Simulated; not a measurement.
The cell is an ordered 8-atom cell of ScB3N4 on the wurtzite lattice (Cm) (it has left that coordination); cell and atoms were relaxed with r2SCAN. Space group Cm (No. 8), monoclinic; a = 9.590 Å, b = 2.661 Å, c = 5.015 Å, β = 100.9° in the conventional setting, 7.86 Å³ an atom. Around B lie 3 N at 1.44–1.51 Å; around B lie 4 N at 1.58–1.62 Å; around N lie 3 B at 1.44–1.59 Å and 1 Sc at 2.20 Å; around N lie 3 B at 1.58–1.61 Å and 2 Sc at 2.36 Å; around B lie 4 N at 1.52–1.74 Å; around Sc lie 6 N at 2.04–2.36 Å; around N lie 2 B at 1.52–1.62 Å and 2 Sc at 2.04 Å; around N lie 3 B at 1.51–1.74 Å and 1 Sc at 2.23 Å.

```xyz
8
Lattice="4.7547 -1.3306 0.6190 4.7547 1.3306 0.6190 -1.5734 0.0000 4.7616" Properties=species:S:1:pos:R:3 pbc="T T T"
B    -0.7414    0.0000    0.8318
B     1.0125    0.0000    4.8183
N     7.4328    0.0000    1.5411
N    -0.2267    0.0000    3.8317
B     3.6359    0.0000    4.6015
Sc    6.0768    0.0000    3.2751
N     2.3111    0.0000    3.8514
N     4.7175    0.0000    1.5096
```

4 runs of the program on this cell differ in the functional (and in the settings that go with it). Levels are in eV from each run's valence top; v1 is the last filled band, c1 the first empty one.

Run A, mean stress -2.5 GPa (compression positive):

| point | v5 | v3 | v1 | c1 | c2 | c3 |
| --- | --- | --- | --- | --- | --- | --- |
| Γ | -2.55 | -1.81 | -0.13 | 2.37 | 4.93 | 6.01 |
| C | -4.35 | -3.07 | -1.63 | 3.43 | 4.76 | 5.05 |
| Y₂ | -3.44 | -2.07 | -0.02 | 2.15 | 5.37 | 5.95 |
| M₂ | -3.14 | -2.65 | -0.04 | 2.58 | 5.22 | 6.21 |
| D | -4.23 | -2.75 | -1.80 | 2.96 | 3.47 | 4.95 |
| A | -2.69 | -2.21 | 0.00 | 2.18 | 5.02 | 6.27 |

Run B, mean stress +3.5 GPa (compression positive):

| point | v5 | v3 | v1 | c1 | c2 | c3 |
| --- | --- | --- | --- | --- | --- | --- |
| Γ | -2.42 | -1.78 | -0.13 | 1.14 | 3.42 | 4.37 |
| C | -4.01 | -2.82 | -1.46 | 2.13 | 3.28 | 3.54 |
| Y₂ | -3.11 | -2.01 | -0.01 | 0.88 | 3.79 | 4.28 |
| M₂ | -2.90 | -2.54 | -0.02 | 1.27 | 3.71 | 4.50 |
| D | -3.99 | -2.48 | -1.65 | 1.67 | 2.15 | 3.49 |
| A | -2.54 | -2.04 | 0.00 | 0.89 | 3.52 | 4.57 |

Run C, mean stress -2.5 GPa (compression positive):

| point | v5 | v3 | v1 | c1 | c2 | c3 |
| --- | --- | --- | --- | --- | --- | --- |
| Γ | -2.55 | -1.81 | -0.14 | 3.13 | 5.69 | 6.78 |
| C | -4.37 | -3.08 | -1.64 | 4.19 | 5.53 | 5.82 |
| Y₂ | -3.46 | -2.08 | -0.02 | 2.91 | 6.14 | 6.72 |
| M₂ | -3.16 | -2.66 | -0.04 | 3.34 | 5.99 | 6.98 |
| D | -4.24 | -2.76 | -1.81 | 3.71 | 4.23 | 5.71 |
| A | -2.69 | -2.22 | 0.00 | 2.93 | 5.79 | 7.04 |

Run D, mean stress 0.0 GPa (compression positive):

| point | v5 | v3 | v1 | c1 | c2 | c3 |
| --- | --- | --- | --- | --- | --- | --- |
| Γ | -2.45 | -1.78 | -0.14 | 1.44 | 3.87 | 4.76 |
| C | -4.13 | -2.89 | -1.51 | 2.54 | 3.70 | 4.02 |
| Y₂ | -3.20 | -2.04 | -0.02 | 1.19 | 4.23 | 4.69 |
| M₂ | -2.96 | -2.58 | -0.04 | 1.58 | 4.14 | 4.90 |
| D | -4.07 | -2.57 | -1.70 | 2.13 | 2.49 | 3.95 |
| A | -2.58 | -2.10 | 0.00 | 1.21 | 3.95 | 4.97 |

**Question.** Match the runs to PBE, r2SCAN, HSE06, PBE0.

**Answer.** A is HSE06, B is PBE, C is PBE0, D is r2SCAN. In order of the gap: PBE 0.88, r2SCAN 1.19, HSE06 2.15, PBE0 2.91 eV. The stress vanishes for r2SCAN, which relaxed the cell.

The calculation is spin-unpolarised, and the structure need not be a phase that has been made.

The stress of a hybrid is loosely converged in these runs.

The meshes of the hybrids are coarse, so their gaps aren't converged to the digits shown.

Wall-clock times with 8 atoms in the input: PBE band structure, 12 s; r2SCAN single point, 21 s; r2SCAN relaxation, 90 s; PBE0 single point, 2 min; HSE06 single point, 2.1 min; PBE relaxation, 2.5 min. They ran on 4 threads of Arm Neoverse V1. Launch command: `dft run input.yaml --threads 4 --pin off --max-ram 6451MiB --backend cpu --events-out ev --progress --plain --runs-dir out`. The times give a sense of scale, and aren't a controlled comparison. The hosts were shared, so the times are rough. The program was a development build.
